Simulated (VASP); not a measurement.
Set up this calculation in VASP 6.6.1, as the native input.

```yaml
Task: relaxation of cell and atoms
Functional: PBE
Potentials_or_basis: VASP PAW PBE potentials, release 64 (Zn, Sn_d, N)
Cutoff: 520 eV
k_mesh: 8 × 6 × 6
Occupations: gaussian, width 0.1 eV
Spin: no spin polarisation
Further_INCAR_settings: ALGO = Normal; EDIFF = 1e-06; IBRION = 2; EDIFFG = -0.01; NSW = 90; ISIF = 3
```

The structure of ZnSnN2 lies in POSCAR:

```
ZnSnN2
1.0
    3.4150000000      0.0000000000      0.0000000000
    0.0000000000      5.8840000000      0.0000000000
    0.0000000000      0.0000000000      5.5440000000
Zn Sn N
2 2 4
Direct
    0.0000000000      0.1655336500      0.4990981200
    0.0000000000      0.8344663500      0.9990981200
    0.5000000000      0.3308973500      0.0000000000
    0.5000000000      0.6691026500      0.5000000000
    0.0000000000      0.1631543200      0.8733766200
    0.5000000000      0.3312372500      0.3777056300
    0.5000000000      0.6687627500      0.8777056300
    0.0000000000      0.8368456800      0.3733766200
```

The cell was built by a generator and needn't be a form met in nature.

The input as run:

INCAR

```
SYSTEM = ZnSnN2
ALGO = Normal ; EDIFF = 1E-6
EDIFFG = -0.01 ; ENCUT = 520
GGA = PE ; IBRION = 2
ISIF = 3 ; ISMEAR = 0
KPAR = 8 ; LASPH = .TRUE.
LCHARG = .FALSE. ; LREAL = .FALSE.
LWAVE = .FALSE. ; NELM = 120
NSW = 90 ; PREC = Accurate
SIGMA = 0.1
```

KPOINTS

```
k-points
0
G
  8 6 6
  0 0 0
```

Potentials or basis: VASP PAW PBE potentials, release 64 (Zn, Sn_d, N).

Launch:

```console
$ cat potpaw_PBE.64/Zn/POTCAR potpaw_PBE.64/Sn_d/POTCAR potpaw_PBE.64/N/POTCAR > POTCAR
$ mpirun -np 8 vasp_std > vasp.out
```

Results of the run:

```yaml
Relaxed_volume: 13.91 Å³/atom
Relaxed_cell: a = 3.409 Å, b = 5.891 Å, c = 5.541 Å, α = 90.00°, β = 90.00°, γ = 90.00°
Space_group_after_relaxing_to_0.05_Å: Pmc2_1 (No. 26)
Energy_gained_by_relaxing: 0.3 meV/atom
Ionic_steps: 15
Pressure_after_relaxing: 0.0 GPa
Largest_force_after_relaxing: 0.006 eV/Å
Band_gap_on_the_k_mesh: none (metal or under the smearing width)
```

It took 3.7 min on 8 MPI ranks on AMD EPYC 9R45 (Zen 5) (shared host), peak memory 0.46 GiB a rank.
